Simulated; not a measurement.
**Pressure against volume in Hf2Ge3**

The structure comes from a proposed guess, relaxed at this level; another structure or a mixture of phases may lie lower.

The calculation used an electronic-structure code, DFT PBE, scalar-relativistic, plane waves, PAW. The final run on the 10-atom cell used 420 eV, a Γ-centred 8×8×4 mesh, 0.10 eV smearing and no spin polarisation.

```xyz
10
Lattice="3.8006 0.0000 0.0000 0.0000 3.8184 0.0000 0.0000 0.0000 12.6050" Properties=species:S:1:pos:R:3 pbc="T T T"
Hf    1.9003    1.9092    4.1364
Hf    0.0000    1.9092    1.1084
Hf    0.0000    0.0000    8.4687
Hf    1.9003    0.0000   11.4966
Ge    1.9003    0.0000    1.6177
Ge    0.0000    0.0000    3.4528
Ge    1.9003    0.0000    6.3110
Ge    0.0000    1.9092    6.2940
Ge    0.0000    1.9092   10.9873
Ge    1.9003    1.9092    9.1522
```

The cell was set to several volumes, with shape and atoms relaxed at each where symmetry leaves them free. Pressure is positive in compression, and energies count from the lowest row. No row has a gap on its mesh.

```
row  V (Å³/atom)  P (GPa)  ΔE (meV/atom)
  1       16.097    19.77          120.8
  2       16.646    13.57           64.1
  3       17.195        ?              ?
  4       17.744     3.83            6.4
  5       18.293     0.03            0.0
  6       18.841    -3.19            5.6
  7       19.390    -5.91           21.4
  8       20.122    -8.87           55.5
```

**Question.** Find B = −V·ΔP/ΔV from rows 4 and 6 and from rows 1 and 2, and from the two its slope B′ and its value B0 at zero pressure.

**Answer.** Rows 4 and 6 give −(17.744 + 18.841)/2 × (-3.19 − (3.83))/(18.841 − 17.744) = 117.1 GPa at a mean pressure of 0.32 GPa. Rows 1 and 2 give −(16.097 + 16.646)/2 × (13.57 − (19.77))/(16.646 − 16.097) = 184.9 GPa at a mean pressure of 16.67 GPa. So B′ = (184.9 − 117.1)/(16.67 − (0.32)) = 4.15 and B0 = 117.1 − 4.15 × (0.32) = 115.8 GPa. A third-order Birch–Murnaghan fit to all the energies gives B0 = 116.0 GPa and B′ = 4.5.

**Question.** Estimate the pressure and energy of row 3.

**Answer.** From row 5, V0 = 18.293 × (1 + (0.03)/115.8) = 18.298 Å³/atom. Murnaghan's form P = (B0/B′)·[(V0/V)^B′ − 1] gives (115.8/4.15) × [(18.298/17.195)^4.15 − 1] = 8.21 GPa; the computed pressure is 8.30 GPa, so the estimate is off by -0.09 GPa. The work of compression from row 4, with the mean of the two pressures, gives ΔE = 6.4 + (8.21 + 3.83)/2 × (17.744 − 17.195)/160.2 × 1000 = 27.0 meV/atom (1 eV/Å³ = 160.2 GPa); the computed value is 26.9 meV/atom.

These runs have no spin–orbit coupling, which can matter for Hf. All volumes keep the k mesh of the relaxed cell. A later test with randomly moved atoms came back to the same energy, though modes that don't fit the test's cell weren't probed.

Wall time of the runs with 10 atoms in the input, where recorded: PBE cell relaxation (2 runs), 2.1 to 5.8 min each; PBE fixed-volume relaxation (7 runs), 4.4 to 6.2 min each. They ran on one thread of Intel Xeon 6975P-C (Granite Rapids). Launch command: `dft run input.yaml --threads 1 --pin off --max-ram 2560MiB --backend cpu --events-out ev --progress --plain --runs-dir out`. This isn't a like-for-like benchmark. The hosts were shared, and the program was a development build.
